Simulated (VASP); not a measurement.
Set up this calculation in VASP 6.6.1, as the native input.

- Task: relaxation of the atoms
- Functional: LDA
- Potentials or basis: VASP PAW LDA potentials, release 64 (Ca_sv, O)
- Cutoff: 520 eV
- k mesh: 8 × 6 × 1
- Occupations: gaussian, width 0.03 eV
- Spin: no spin polarisation
- Dipole correction: yes
- Further INCAR settings: ALGO = Normal; EDIFF = 1e-06; IBRION = 2; EDIFFG = -0.01; NSW = 90

The structure of CaO lies in POSCAR:

```
CaO
1.0
    3.3359035100      0.0000000000      0.0000000000
    0.0000000000      4.7176800000      0.0000000000
    0.0000000000      0.0000000000     25.6756658200
Ca O
8 8
Direct
    0.0000000000      0.0000000000      0.2726316800
    0.5000000000      0.5000000000      0.3375946100
    0.0000000000      0.0000000000      0.4025575300
    0.5000000000      0.5000000000      0.4675204600
    0.0000000000      0.0000000000      0.5324795400
    0.5000000000      0.5000000000      0.5974424700
    0.0000000000      0.0000000000      0.6624053900
    0.5000000000      0.5000000000      0.7273683200
    0.0000000000      0.5000000000      0.2726316800
    0.5000000000      0.0000000000      0.3375946100
    0.0000000000      0.5000000000      0.4025575300
    0.5000000000      0.0000000000      0.4675204600
    0.0000000000      0.5000000000      0.5324795400
    0.5000000000      0.0000000000      0.5974424700
    0.0000000000      0.5000000000      0.6624053900
    0.5000000000      0.0000000000      0.7273683200
```

The cell was built by a generator and needn't be a form met in nature.

The input as run:

INCAR

```
SYSTEM = CaO
PREC = Accurate
ENCUT = 520
EDIFF = 1E-6
ISMEAR = 0
SIGMA = 0.03
LREAL = .False.
LASPH = .True.
NELM = 120
ALGO = Normal
ISIF = 2
LWAVE = .False.
LCHARG = .False.
LDIPOL = .True.
IDIPOL = 3
DIPOL = 0.5 0.5 0.500
GGA = CA
IBRION = 2
NSW = 90
EDIFFG = -0.01
KPAR = 4
```

KPOINTS

```
Automatic mesh
0
Gamma
  8 6 1
  0 0 0
```

Potentials or basis: VASP PAW LDA potentials, release 64 (Ca_sv, O).

Launch:

```console
$ cat potpaw_LDA.64/Ca_sv/POTCAR potpaw_LDA.64/O/POTCAR > POTCAR
$ mpirun -np 4 vasp_std > vasp.out
```

Results of the run:

```json
{
  "Energy gained by relaxing": "21.1 meV/atom",
  "Ionic steps": "17",
  "Largest force after relaxing": "0.008 eV/Å",
  "Band gap on the k mesh": "2.38 eV, direct"
}
```

It took 33 min on 4 MPI ranks on Intel(R) Xeon(R) 6975P-C (Granite Rapids) (shared host), peak memory 0.65 GiB a rank.
